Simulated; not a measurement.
# ZnS (wurtzite type): a single-point run

Wanted: a converged single-point run for ZnS (wurtzite type), and a check of what comes out. The structure is shown as the input types it.

Method: DFT, PBE, all-electron LAPW, scalar-relativistic.

**1. Starting point**

It takes space group P6_3mc (No. 186, hexagonal). Conventional cell: a = 3.845 Å, b = 3.845 Å, c = 6.306 Å, α = 90.00°, β = 90.00°, γ = 120.00°. Around Zn (site symmetry 3m) lie 4 S at 2.36 Å. S (site symmetry 3m) is surrounded by 4 Zn at 2.36 Å.

Coordinates:

```
CELL_PARAMETERS angstrom
3.84518 0.00000 0.00000
-1.92259 3.33002 0.00000
0.00000 0.00000 6.30554
ATOMIC_POSITIONS crystal
Zn 0.33333 0.66667 0.00073
Zn 0.66667 0.33333 0.50073
S 0.33333 0.66667 0.37527
S 0.66667 0.33333 0.87527
```

**2. The run**

input.yaml

```yaml
crystal:
  lattice:
    - [3.845177355, 0.0, 0.0]
    - [-1.9225886775, 3.3300212715, 0.0]
    - [0.0, 0.0, 6.3055372693]
  atoms:
    - { symbol: Zn, position: [0.3333333333, 0.6666666667, 0.0007272007] }
    - { symbol: Zn, position: [0.6666666667, 0.3333333333, 0.5007272007] }
    - { symbol: S, position: [0.3333333333, 0.6666666667, 0.3752727993] }
    - { symbol: S, position: [0.6666666667, 0.3333333333, 0.8752727993] }
kpoints:
  mp_grid: { grid: [1, 1, 1] }
  band_path:
    path:
      - [0.0, 0.0, 0.0]
      - [0.5, 0.0, 0.0]
      - [0.3333333333, 0.3333333333, 0.0]
      - [0.0, 0.0, 0.0]
      - [0.0, 0.0, 0.5]
      - [0.5, 0.0, 0.5]
      - [0.3333333333, 0.3333333333, 0.5]
      - [0.0, 0.0, 0.5]
      - [0.5, 0.0, 0.5]
    npoints: 14
scf:
  occupations: { method: fermi_dirac, width: 0.03 }
  max_iter: 60
hamiltonian:
  xc: pbe
  pseudopotentials: { kind: all_electron, lapw: { basis_error: 0.001 } }
output:
  forces: true
  stress: true
  eigenvalues: true
  populations: true
```

Command:

```bash
$ dft run input.yaml --threads 1 --pin off --max-ram 3072MiB --backend cpu --events-out ev --progress --plain --runs-dir out
```

**Question.** How will this run end, and is anything wrong with its input?

The run converged and reported no error. It gives a pressure of 26 GPa, which is large; a structure far from rest gives such values too, whatever the setting.

The suspect setting: kpoints.mp_grid.grid is [1, 1, 1]. The zone is sampled at a single point, which suits only large cells or molecules.

Run again and compare: set kpoints.mp_grid.grid to [12, 12, 7].

Timing: of two timed runs behind this (inputs of 4 atoms), the shorter took 50 s of wall time and the longer 2.6 min, on one thread of Arm Neoverse V1. The hosts were shared, and the program was a development build.
